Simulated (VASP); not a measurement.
**Fe: single point with LDA**

Crystal: Fe.

```
Fe
1.0
     2.27054    0.00000    0.00000
     0.00000    2.27054    0.00000
     0.00000    0.00000    2.27054
Fe
1
Direct
  0.00000 0.00000 0.00000
```

This isn't the form of Fe at room conditions, which is bcc.

| Item | Value |
| --- | --- |
| Program | VASP 6.6.1 |
| Task | single point |
| Functional | LDA |
| Potentials or basis | VASP PAW LDA potentials, release 64 (Fe) |
| Cutoff | 520 eV |
| k mesh | 16 × 16 × 16 |
| Occupations | fermi-dirac, width 0.1 eV |
| Spin | no spin polarisation |
| Dipole correction | no |
| Further INCAR settings | ALGO = Normal; EDIFF = 1e-06; NBANDS = 10 |

The pressure is -16.9 GPa. The band gap on the k mesh is none (metal or under the smearing width).

Levels at points of the mesh, in eV from the Fermi level:
| k point | band 2 | band 3 | band 4 | band 5 | band 6 | band 7 |
| --- | --- | --- | --- | --- | --- | --- |
| (0.00, 0.00, 0.00) | -3.77 | -3.77 | 0.97 | 0.97 | 0.97 | 20.61 |
| (0.50, 0.00, 0.00) | -3.14 | -1.11 | -0.62 | -0.62 | 1.11 | 5.76 |
| (0.50, 0.50, 0.00) | -2.56 | -0.29 | -0.29 | 2.08 | 5.83 | 5.83 |
| (0.50, 0.50, 0.50) | -3.45 | -3.45 | 2.16 | 2.16 | 13.09 | 13.48 |

Wall time 6.7 s on 1 thread of AMD EPYC 9R45 96-Core Processor (Zen 5), on a shared host, peak memory 0.1 GiB.

Caveat: so large a pressure means that the cell lies far from this level's equilibrium, or that cutoff or potentials fall short; the run has no spin polarisation. Spin polarisation is off, so any magnetic state and its effect on volume and gap are missing.
